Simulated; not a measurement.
Method: DFT PBE, scalar-relativistic, plane waves, PAW, and for the lanthanide a 4f-in-core norm-conserving potential. All cells share a 660 eV cutoff and Γ-centred k meshes spaced about 0.3 Å⁻¹ or finer (0.25 for metals, 2π included). No spin polarisation.

These are static total energies at zero pressure.

Two forms of NdZrS2 were relaxed alike.

A.

Space group R-3m:H (No. 166). a = 3.863 Å, b = 3.863 Å, c = 19.096 Å, α = 90.00°, β = 90.00°, γ = 120.00°
```
atom  site  symmetry       x       y       z
  Nd    3b       -3m  0.6667  0.3333  0.8333
  Zr    3a       -3m  0.0000  0.0000  0.0000
   S    6c        3m  0.0000  0.0000  0.7411
```

B.

Space group R3m:H (No. 160). a = 3.786 Å, b = 3.786 Å, c = 20.143 Å, α = 90.00°, β = 90.00°, γ = 120.00°
```json
{"atom": "Nd", "site": "3a", "symmetry": "3m", "x": "0.3333", "y": "0.6667", "z": "0.0155"}
{"atom": "Zr", "site": "3a", "symmetry": "3m", "x": "0.0000", "y": "0.0000", "z": "0.1724"}
{"atom": "S", "site": "3a", "symmetry": "3m", "x": "0.3333", "y": "0.6667", "z": "0.2510"}
{"atom": "S", "site": "3a", "symmetry": "3m", "x": "0.6667", "y": "0.3333", "z": "0.1025"}
```

Task: Which form is favoured at zero pressure, and by what margin per atom?

Result: A is lower, by 26 meV/atom. A has Nd and Zr ordered on rock salt sites, space group R-3m (No. 166), 20.6 Å³/atom and no gap on its mesh; B has space group R3m (No. 160), 20.8 Å³/atom and no gap. Counting S atoms around Nd and Zr (those within 1.25 times the shortest such distance or 1.15 times the sum of covalent radii, 1.27 where that leaves under three), A and B both have Nd 6, Zr 6. Both come from trial cells of a structure search.

The k mesh leaves some 4 meV/atom of noise in the energy of each metallic cell. In R-3m, R3m an odd number of valence electrons (the lanthanide is held trivalent, its 4f shell in the core) allows no gap without spin; another valence of the lanthanide, a larger cell or a magnetic state could open one. Trial moments fell under 0.15 μB along the way in R-3m and R3m; another start might hold them. Cells relaxed within their symmetry can be saddle points.

The lanthanide is trivalent by construction, without f bands, f moments or other valences.

Wall-clock times with 4 atoms in the input, where recorded: PBE single point (2 runs), 25 to 69 s each; PBE cell relaxation (2 runs), 3.6 to 6.6 min each. They ran on one thread of Arm Neoverse V1. Launch command: `dft run input.yaml --threads 1 --pin off --max-ram 2816MiB --backend cpu --events-out ev --progress --plain --runs-dir out`. Each time covers all that its run computed. The hosts were shared, and the program was a development build.
